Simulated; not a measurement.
**Ge (omega type): a single-point run**

The task is a single-point run on Ge (omega type). The structure is shown as the input types it.

Method: DFT, PBE, all-electron LAPW, scalar-relativistic.

2 further runs of the same task are left out: 1 for a known fault of the program, 1 that didn't finish.

### 1 Starting point

The structure is hexagonal, space group P6/mmm (No. 191). Conventional cell: a = 3.165 Å, b = 3.165 Å, c = 1.799 Å, α = 90.00°, β = 90.00°, γ = 120.00°. Around Ge (site symmetry 6/mmm) lie 14 Ge at 1.80 to 2.04 Å. Ge (site symmetry -6m2) has 11 Ge at 1.80 to 2.04 Å as nearest neighbours.

Coordinates:

```
Ge
1.0
     3.16481    0.00000    0.00000
    -1.58240    2.74080    0.00000
     0.00000    0.00000    1.79864
Ge
3
Direct
  0.00000 0.00000 0.00000
  0.33333 0.66667 0.50000
  0.66667 0.33333 0.50000
```

### 2 Running it

Contents of input.yaml:

```yaml
crystal:
  lattice:
    - [3.16480647, 0.0, 0.0]
    - [-1.58240323, 2.7408028, 0.0]
    - [0.0, 0.0, 1.79864285]
  atoms:
    - { symbol: Ge, position: [0.0, 0.0, 0.0] }
    - { symbol: Ge, position: [0.3333333333, 0.6666666667, 0.5] }
    - { symbol: Ge, position: [0.6666666667, 0.3333333333, 0.5] }
kpoints:
  mp_grid: { grid: [8, 8, 10] }
scf:
  occupations: { method: fermi_dirac, width: 0.08 }
  max_iter: 75
hamiltonian:
  xc: pbe
  pseudopotentials: { kind: all_electron, lapw: { basis_error: 0.001 } }
output:
  forces: true
  stress: true
  eigenvalues: true
  populations: true
```

The run is started by

```
dft run input.yaml --threads 1 --pin off --max-ram 3072MiB --backend cpu --events-out ev --progress --plain --runs-dir out
```

**Question.** How will this run end, and is anything wrong with its input?

The run converged and reported no error. It gives a pressure of 1656 GPa, which is large; a structure far from rest gives such values too, whatever the setting.

The structure is squeezed far below its natural size. The shortest distance in the input is 1.80 Å.

The cure: use the intended lattice or bond lengths.

Timing: of two timed runs behind this (inputs of 3 atoms), the shorter needed 31 s of wall time and the longer 37 s, on one thread of Arm Neoverse V1. The hosts were shared, so the times are rough. The program was a development build.
